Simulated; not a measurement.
Sc₃BN₄ (ordering on wurtzite) by several functionals

All numbers come from a plane-wave code. Spin-unpolarised throughout. Whether this structure exists isn't addressed.

Sc₃BN₄ as one 8-atom ordering (Amm2) on the wurtzite lattice (no longer in that coordination), relaxed with r2SCAN. Space group Amm2 (No. 38), orthorhombic; conventional cell a = 4.515 Å, b = 6.230 Å, c = 6.318 Å, 11.11 Å³ an atom. B has 2 N at 1.38 Å; Sc has 6 N at 2.13–2.31 Å; Sc has 6 N at 2.19–2.34 Å; N has 1 B at 1.38 Å and 4 Sc at 2.19–2.34 Å; N has 6 Sc at 2.22–2.26 Å; N has 4 Sc at 2.13–2.31 Å.

```yaml
crystal:
  lattice:
    - [4.43677, 0.00000, 0.02587]
    - [0.00000, 4.51465, 0.00000]
    - [0.03652, 0.00000, 4.43586]
  atoms:
    - { symbol: B, position: [0.93952, 0.00000, 0.62707] }
    - { symbol: Sc, position: [0.06721, 0.50000, 0.25294] }
    - { symbol: Sc, position: [0.56500, 0.50000, 0.75506] }
    - { symbol: Sc, position: [0.55241, 0.00000, 0.23994] }
    - { symbol: N, position: [0.65379, 0.00000, 0.75627] }
    - { symbol: N, position: [0.56760, 0.50000, 0.25480] }
    - { symbol: N, position: [0.08576, 0.50000, 0.77264] }
    - { symbol: N, position: [0.06871, 0.00000, 0.34128] }
```

Band edges at fixed r2SCAN geometry:

| level | k mesh | gap (eV) | kind | edges | least direct gap (eV) | rough cost |
| --- | --- | --- | --- | --- | --- | --- |
| PBE | 6×6×6 | 0.51 | indirect | Γ → B–Γ (0.50) | 0.59 | 50 core-seconds |
| r2SCAN | 6×6×6 | 0.81 | indirect | Γ → B–Γ (0.67) | 0.86 | 90 core-seconds |
| HSE06 | 4×4×4 | 1.56 | direct | Γ | 1.56 | 8 core-minutes |
| PBE0 | 4×4×4 | 2.25 | direct | Γ | 2.25 | 8 core-minutes |

PBE: smearing of 0.02 eV; the others have fixed occupations.
Wave cutoffs: 420 eV, 500 eV (r2SCAN).
Costs come from shared machines and give only the order; PBE's includes the band path. The runs had 4 threads of Arm Neoverse V1, with other jobs on the host.

With HSE06 the gap is 1.56 eV and direct, at Γ. With r2SCAN, at Γ the top three valence levels group as 1+1+1 from the top, spread over 331 meV.

r2SCAN covers 28 % of the step from PBE to HSE06, while HSE06 needs about 5 times r2SCAN's rough cost (on a coarser mesh). The levels disagree on the kind of gap: direct with HSE06, PBE0; indirect with PBE, r2SCAN.

The splittings at Γ are without spin-orbit coupling, which regroups them where it is of like size.
